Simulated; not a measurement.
# O started on a Ca site in rocksalt CaO, 64 atoms, charge −2

All numbers come from an electronic-structure code (PAW, plane waves, no spin–orbit coupling) at the single k point (¼, ¼, ¼) without its symmetry partners. The atoms were relaxed with PBEsol in a fixed cell; other functionals are single points on those atoms unless said otherwise. The valence top and gap of the host come from its small cell on a dense mesh, with the band extrema sought between the mesh points, lined up by the mean potential, PBEsol gap 3.54 eV, HSE06 gap 5.31 eV. The charge correction uses an assumed dielectric constant of 11.9.

Relaxed structure:

```
O Ca
1.0
     9.53520    0.00000    0.00000
     0.00000    9.53520    0.00000
     0.00000    0.00000    9.53520
O Ca
33 31
Direct
  0.24563 0.00038 0.99975
  0.24392 0.00044 0.49975
  0.24393 0.50038 0.99980
  0.24052 0.50033 0.49970
  0.74784 0.00042 0.99979
  0.74887 0.00048 0.49978
  0.74887 0.50041 0.99985
  0.79788 0.49981 0.49920
  0.99612 0.24951 0.99978
  0.99955 0.24829 0.49978
  0.99616 0.75128 0.99978
  0.99960 0.75255 0.49979
  0.49729 0.24758 0.99973
  0.49422 0.23043 0.49966
  0.49730 0.75313 0.99978
  0.49388 0.77047 0.49967
  0.99612 0.00041 0.24889
  0.99616 0.00041 0.75065
  0.99957 0.50041 0.24765
  0.99960 0.50042 0.75191
  0.49729 0.00036 0.24695
  0.49732 0.00041 0.75250
  0.49420 0.50029 0.22982
  0.49389 0.50030 0.76985
  0.64616 0.50251 0.50180
  0.24696 0.25015 0.24952
  0.24697 0.25015 0.74998
  0.24696 0.75062 0.24952
  0.24698 0.75059 0.74995
  0.74628 0.25220 0.25157
  0.74639 0.25214 0.74802
  0.74641 0.74867 0.25149
  0.74651 0.74874 0.74812
  0.99685 0.00041 0.99978
  0.99726 0.00039 0.49977
  0.99726 0.50040 0.99976
  0.01505 0.50037 0.49976
  0.49665 0.00034 0.99970
  0.49644 0.00042 0.49978
  0.49644 0.50040 0.99980
  0.24876 0.25198 0.99977
  0.25537 0.25480 0.49977
  0.24879 0.74880 0.99975
  0.25519 0.74603 0.49973
  0.74474 0.25212 0.99976
  0.73755 0.25643 0.49983
  0.74474 0.74869 0.99973
  0.73763 0.74414 0.49982
  0.24876 0.00040 0.25135
  0.24879 0.00038 0.74817
  0.25536 0.50039 0.25420
  0.25520 0.50035 0.74540
  0.74475 0.00038 0.25149
  0.74474 0.00035 0.74806
  0.73754 0.50046 0.25582
  0.73762 0.50045 0.74351
  0.99716 0.25273 0.25210
  0.99717 0.25266 0.74747
  0.99716 0.74810 0.25203
  0.99719 0.74814 0.74751
  0.49617 0.25762 0.25701
  0.49621 0.25775 0.74247
  0.49620 0.74312 0.25711
  0.49623 0.74281 0.74219
```

Chemical potentials μ are those of reference phases of the elements at zero temperature by the same functional (the usual solids, diamond for C, grey Sn, and the molecules H2, N2, O2, F2, Cl2, Br2 and S8).

```tsv
functional	E(defect) − E(host) − Σ nμ + q·E_VBM (eV)	monopole (eV)	alignment (eV)	formation energy at E_F = VBM (eV)	moment (μB)	wall time, shared host
PBEsol	8.86	0.72	0.09	9.67	0 (no spin)	7.7 s on NVIDIA GB200 (relaxation)
HSE06	11.10	0.72	0.11	11.93	0 (no spin)	12 s on NVIDIA GB200
```

(1) How does the monopole term follow by hand for this cubic cell?

HSE06 one-electron levels near the gap (the ten most localised at most), from the host's valence top, not corrected for the charge's images:

| level (eV) | spin | filling | atoms sharing it | element of the atom with most weight |
| --- | --- | --- | --- | --- |
| -0.24 | both | 2.00 | 9.5 | O |
| -0.15 | both | 2.00 | 10.8 | O |
| 0.27 | both | 2.00 | 6.8 | O |
| 0.34 | both | 2.00 | 7.5 | O |

All elements are taken at their own reference at once; growth conditions shift these energies, within the limits that competing phases set.

One k point and a cell of this size can leave errors of several tenths of an eV in such numbers.

## Answers

(1) q²·α·e²/(4πε₀)/(2εL) with the Madelung constant α = 2.837 and e²/4πε₀ = 14.40 eV·Å: 4 × 2.837 × 14.40 / (2 × 11.9 × 9.535) = 0.72 eV.
